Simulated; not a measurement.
**ZnS: a single-point run**

Aim: a sound single-point run of ZnS. The structure is shown as the input types it. The cell is built on a prototype (CsCl type) and needn't be the phase found in nature.

Computed with an electronic-structure code (density functional or hybrid calculation with the settings of its input, plane waves (as first typed), unless a step's input says otherwise).

2 further runs of the same task are left out: 2 that didn't finish.

## Step 1: The starting structure

It takes space group Pm-3m (No. 221, cubic). Conventional cell: a = 3.179 Å, b = 3.179 Å, c = 3.179 Å, α = 90.00°, β = 90.00°, γ = 90.00°. Zn (site symmetry m-3m) is surrounded by 8 S at 2.75 Å. Around S (site symmetry m-3m) lie 8 Zn at 2.75 Å.

As a file:

```
Zn S
1.0
     3.17923    0.00000    0.00000
     0.00000    3.17923    0.00000
     0.00000    0.00000    3.17923
Zn S
1 1
Direct
  0.00000 0.00000 0.00000
  0.50000 0.50000 0.50000
```

## Step 2: The run

File input.yaml:

```yaml
crystal:
  lattice:
    - [3.179233844, 0.0, 0.0]
    - [0.0, 3.179233844, 0.0]
    - [0.0, 0.0, 3.179233844]
  atoms:
    - { symbol: Zn, position: [0.0, 0.0, 0.0] }
    - { symbol: S, position: [0.5, 0.5, 0.5] }
kpoints:
  mp_grid: { grid: [6, 6, 6] }
hamiltonian:
  xc: pbe
scf:
  occupations: { method: fermi_dirac, width: 0.02 }
  n_extra_bands: 4
  max_iter: 81
output:
  forces: true
  stress: true
  eigenvalues: true
basis:
  ecutrho_ratio: 2
```

On the command line:

```bash
dft run input.yaml --threads 4 --pin off --max-ram 3686MiB --backend cpu --events-out ev --progress --plain --runs-dir out
```

**Question.** How will this run end, and is anything wrong with its input?

This run ends as converged, with warnings (cutoff below recommended). Its log warns: «basis.ecutrho_ratio = 2 (ecutrho = 840 eV) is below the records' recommended 1680 eV»

Look at the input: basis.ecutrho_ratio is 2. The grid or cutoff for the density and potential is too coarse for the wavefunction basis: a density holds Fourier components up to twice the waves' wavevector.

The test: delete basis.ecutrho_ratio (the default then holds).

Time and hardware: of two timed runs behind this (inputs of 2 atoms), the shorter took 1.1 s of wall time and the longer 1.4 s, on 4 threads (processor not recorded). For example: PBE single point, 1.4 s. The program was a development build.
